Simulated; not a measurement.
AlP:

```
Al P
1.0
     0.00000    2.82125    2.82125
     2.82125    0.00000    2.82125
     2.82125    2.82125    0.00000
Al P
1 1
Cartesian
  2.8213 2.8213 2.8213
  0.0000 0.0000 0.0000
```

The cell was built by a generator and needn't be a form met in nature.

| Item | Value |
| --- | --- |
| Program | unnamed code |
| Task | relaxation of cell and atoms |
| Functional | revPBE |
| Potentials or basis | built-in PAW |
| Cutoff | 420 eV (not typed: the program's choice for these potentials) |
| k mesh | 8 × 8 × 8 |
| Occupations | fermi-dirac, width 0.05 eV |
| Spin | no spin polarisation |

At the start: volume 22.46 Å³/atom.

Task: Where does the relaxation end?

Result: It ends after 4 steps and the volume is 16.51 Å³/atom (-26.5 %); space group Fm-3m (No. 225, to 0.05 Å).

Step by step:
| step | energy change (eV) | largest force (eV/Å) | volume (Å³) |
| --- | --- | --- | --- |
| 1 | 0.0000 | 0.0000 | 44.91 |
| 2 | -0.5409 | 0.0000 | 38.66 |
| 3 | -0.7687 | 0.0000 | 33.01 |
| 4 | -0.7680 | 0.0000 | 33.01 |

Final structure:
```
Al P
1.0
     0.00000    2.54618    2.54618
     2.54618    0.00000    2.54618
     2.54618    2.54618    0.00000
Al P
1 1
Direct
  0.50000 0.50000 0.50000
  0.00000 0.00000 0.00000
```

Caveat: the volume moved by over 15 %; the plane-wave basis is chosen anew once the cell has moved, so the energies of steps on either side of that aren't comparable; the PAW data sets come from PBE, with cores solved anew for the run's functional, which leaves a small shift of forces and pressure.

The revPBE cell relaxation behind this (2 atoms in its input) took 0.8 s of wall time on 2 threads of AMD EPYC 9R45 (Zen 5), with a peak memory of 0.37 GiB. Launch command: `dft run input.yaml --threads 2 --pin off --max-ram 5632MiB --backend cpu --events-out ev --progress --plain --runs-dir out`. The host was shared, so the time is rough. The program was a development build.
